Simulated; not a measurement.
# LaRuO3, perovskite type: from the start to rest

The start is LaRuO3, perovskite type, a borrowed structure type, volume estimated. Where does it settle when we relax cell and atoms at 5 GPa, and what is it like there?

All numbers below are computed with an electronic-structure code (DFT, r2SCAN, collinear spin, plane waves, PAW).

### Step 1. The structure

Symmetry: Pm-3m, No. 221, cubic system. Conventional cell: a = 4.162 Å, b = 4.162 Å, c = 4.162 Å, α = 90.00°, β = 90.00°, γ = 90.00°. Around Ru (site symmetry m-3m) lie 6 O at 2.08 Å. Around O (site symmetry 4/mmm) lie 2 Ru at 2.08 Å and 4 La at 2.94 Å. La (site symmetry m-3m) has 12 O at 2.94 Å as nearest neighbours.

Its coordinates follow in the input file.

The first density is read from a saved solution for the starting cell.

### Step 2. Relaxing

File input.yaml:

```yaml
crystal:
  lattice:
    - [4.16219809, 0.0, 0.0]
    - [0.0, 4.16219809, 0.0]
    - [0.0, 0.0, 4.16219809]
  atoms:
    - { symbol: Ru, position: [0.0, 0.0, 0.0], spin: 5.0 }
    - { symbol: O, position: [0.5, 0.0, 0.0] }
    - { symbol: O, position: [0.0, 0.5, 0.0] }
    - { symbol: O, position: [0.0, 0.0, 0.5] }
    - { symbol: La, position: [0.5, 0.5, 0.5] }
kpoints:
  mp_grid: { grid: [6, 6, 6], shift: [0, 0, 0] }
magnetization:
  spin_polarized: true
scf:
  occupations: { method: fermi_dirac, width: 0.0519 }
  lower_state_search: "off"
hamiltonian:
  pseudopotentials: { kind: paw }
  xc: r2scan
basis:
  ecutwfc: 500
  fft_grid_basis: typed
relax:
  max_steps: 60
  cell: { p_target: 5.0 }
  f_tol: 0.03
output:
  forces: true
  stress: true
  eigenvalues: true
  bader: true
  populations: true
  elf: true
  write_potential: true
  volumetric_format: npy
  dos:
    e_range: [-12, 8]
    de: 0.05
    projected: { site_lists: { La: [La], O: [O], Ru: [Ru] } }
  write_density: true
checkpoint:
  read: saved_state
```

On the command line:

```bash
$ dft run input.yaml --threads 2 --pin off --max-ram 4096MiB --backend cpu --events-out ev --progress --plain --runs-dir out
```

The program printed, shortened:

```text
Warning: RAYON_NUM_THREADS=2 ignored (pool sized by the plan → 2); use --threads N
La: projections on atomic orbitals take those of the free atom [Kr 4d10] 4f0 5s2 5p6 5d1 6s2, of charge +0.00 (hamiltonian.pseudopotentials.projection_atoms); the dataset's partial waves leave at most 1.9e-5 of an orbital's norm unspanned inside its sphere
[...]
Pseudopotentials: kind: paw
Pseudopotential: Ru, paw, valence charge 16, recommended cutoff 500 eV (meta_gga), Ru.paw
Pseudopotential: O, paw, valence charge 6, recommended cutoff 500 eV (meta_gga), O.paw
Pseudopotential: La, paw, valence charge 11, recommended cutoff 500 eV (meta_gga), La.paw
Functional definition: r2SCAN
[...]
scf.n_extra_bands: the run solves 35 bands and not the automatic 30, as the state that it takes up was solved on those
Crystal: 5 atoms, lattice volume = 72.105 Å³
Basis set: ecut = 500 eV, 1839 PW (Γ), exchange–correlation on 128×128×128 points (64 copies of the dense FFT grid, shifted against one another)
Bands: 35, of which v1, the nominal top of the filled ones, is band 23 counted from 1 (22 counted from 0)
Symmetry: 48 space group operations
Space group: Pm-3m (ITA 221), of the structure as read, at distance tolerance 4.2e-5 Å
Magnetic group: BNS 221.92 (UNI 1594), of the structure as read, at distance tolerance 4.2e-5 Å
k-points: 20 of 216
[...]
Starting moments: Σ|m| = 5 μB on 1 of 5 sites; this step starts from the density that it was given
[...]
SCF iter   1: F=-13863.698864 eV  HF=-13863.418437 eV  |F-HF|=2.80e-1  |Δ(HF+E_count)|=         —  Δρ=1.23e-2 (↑1.23e-2 ↓8.27e-3)  dr2=1.75e-2  dr2_τ=4.13e-2  dr2_m=1.39e-2  M=1.184 μB ∫|m|=1.330 μB  β_m=0.30  ethr=3.93e-5  ⟨swp⟩=2.1  Hψ=7350  notcnv=0
[...]
spin=Collinear: Kerker preconditioning applied to the charge; magnetization (m = ρ↑ − ρ↓) channel mixes plain (no charge-response kernel on spin).
[...]
spin-set hold released at iteration 7 (site moments contracting): the magnetisation degrees of freedom join the quasi-Newton model from the next iteration; the mixer history was flushed
[...]
relax step   1: F+E_penalty+E_count = -13863.71660972 eV  Δ(F+E_penalty+E_count) = +0.000e0 eV  max|allowed force component| = 4.323e-29 eV/Å  Δτ_max = 0.0000 Å  P = -21.748 GPa  Ω = 72.105 Å³  (14 SCF iters, dr2 threshold 1.00e-7 eV, accepted)
[...]
relax step   2: F+E_penalty+E_count = -13864.50388647 eV  Δ(F+E_penalty+E_count) = -7.873e-1 eV  max|allowed force component| = 2.656e-30 eV/Å  Δτ_max = 0.0000 Å  P = +0.037 GPa  Ω = 62.066 Å³  energy of the carried Pulay correction = +5.410e-3 eV  (11 SCF iters, dr2 threshold 5.00e-7 eV, accepted)
[...]
spin=Collinear: Kerker preconditioning applied to the charge; magnetization (m = ρ↑ − ρ↓) channel mixes plain (no charge-response kernel on spin).
[...]
SCF iter   7: F=-13864.464710 eV  HF=-13864.464708 eV  |F-HF|=2.02e-6  |Δ(HF+E_count)|=   1.31e-6  Δρ=5.09e-5 (↑5.09e-5 ↓5.09e-5)  dr2=2.35e-6  dr2_τ=1.39e-7  dr2_m=7.71e-9  M=0.945 μB ∫|m|=0.999 μB  β_m=1.20  ethr=1.40e-8  ⟨swp⟩=1.4  Hψ=1515  notcnv=0  κ⁻¹=4.5e-5(r=6)
```

(Continued in part 2 of 2.)

Time and hardware: the run behind this (5 atoms in its input) took 41 s of wall time on 2 threads of Intel Xeon 6975P-C (Granite Rapids). The host was shared, so the time is rough. The program was a development build.
